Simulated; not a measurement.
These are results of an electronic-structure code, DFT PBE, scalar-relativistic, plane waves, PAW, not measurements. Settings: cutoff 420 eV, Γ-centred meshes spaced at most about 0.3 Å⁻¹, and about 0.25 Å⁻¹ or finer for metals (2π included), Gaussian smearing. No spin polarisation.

Each guess is relaxed in cell and atoms at zero pressure, on a coarse mesh first where it starts far from rest and then on a converged one. The steps can't lower the symmetry of the start, but it can rise. Energies are static (0 K, no zero-point motion).

Two unrelaxed guesses for Zr₂PdS₃:

A.

Space group P4/mmm (No. 123). a = 3.353 Å, b = 3.353 Å, c = 10.151 Å, α = 90.00°, β = 90.00°, γ = 90.00°
| atom | site | symmetry | x | y | z |
| --- | --- | --- | --- | --- | --- |
| Zr | 2h | 4mm | 0.5000 | 0.5000 | 0.3248 |
| Pd | 1c | 4/mmm | 0.5000 | 0.5000 | 0.0000 |
| S | 2g | 4mm | 0.0000 | 0.0000 | 0.8391 |
| S | 1b | 4/mmm | 0.0000 | 0.0000 | 0.5000 |

B.

Space group P6/mmm (No. 191). a = 5.617 Å, b = 5.617 Å, c = 4.652 Å, α = 90.00°, β = 90.00°, γ = 120.00°
```
atom  site  symmetry       x       y       z
  Zr    2c      -6m2  0.3333  0.6667  0.0000
  Pd    1a     6/mmm  0.0000  0.0000  0.0000
   S    3g       mmm  0.5000  0.0000  0.5000
```

Problem. Do they relax into the same structure? If not, which is lower?

Solution. No. A ends lower, by 182 meV/atom. A: P4/mmm at 19.0 Å³/atom → P4/mmm at 16.9 Å³/atom; B: P6/mmm at 21.2 Å³/atom → P6/mmm at 20.9 Å³/atom. Counting S atoms around Pd and Zr (those within 1.25 times the shortest such distance or 1.15 times the sum of covalent radii, 1.27 where that leaves under three; the shortest distance is added where it exceeds 1.18 times the sum of covalent radii), the end of A has Zr 8, Pd 8 from 2.9 Å and the end of B has Zr 6, Pd 12 from 3.7 Å. End of A. Conventional cell: a = 3.243 Å, c = 9.629 Å. Around Zr lie 4 S at 2.65 Å, 4 S at 2.88 Å, 1 Pd at 3.07 Å, 4 Zr at 3.24 Å and 1 Zr at 3.49 Å; Pd is surrounded by 8 S at 2.88 Å, 2 Zr at 3.07 Å and 4 Pd at 3.24 Å; S on a site of symmetry 4mm is surrounded by 4 Zr at 2.65 Å, 4 Pd at 2.88 Å and 5 S at 3.07–3.24 Å; 1 more site not described. End of B. Conventional cell: a = 6.434 Å, c = 3.499 Å. Zr has 6 S at 2.55 Å, 2 Zr at 3.50 Å, 3 Pd at 3.71 Å and 3 Zr at 3.71 Å; Pd is surrounded by 2 Pd at 3.50 Å, 12 S at 3.66 Å and 6 Zr at 3.71 Å; S is surrounded by 4 Zr at 2.55 Å, 4 S at 3.22 Å, 2 S at 3.50 Å and 4 Pd at 3.66 Å.

Ends held by symmetry can be saddle points. Neither end is the lowest form computed: that has space group P-4m2 (No. 115) and lies 261 meV/atom below the better end. Some types were kept out of the candidates beforehand, so the set may lack a known form.
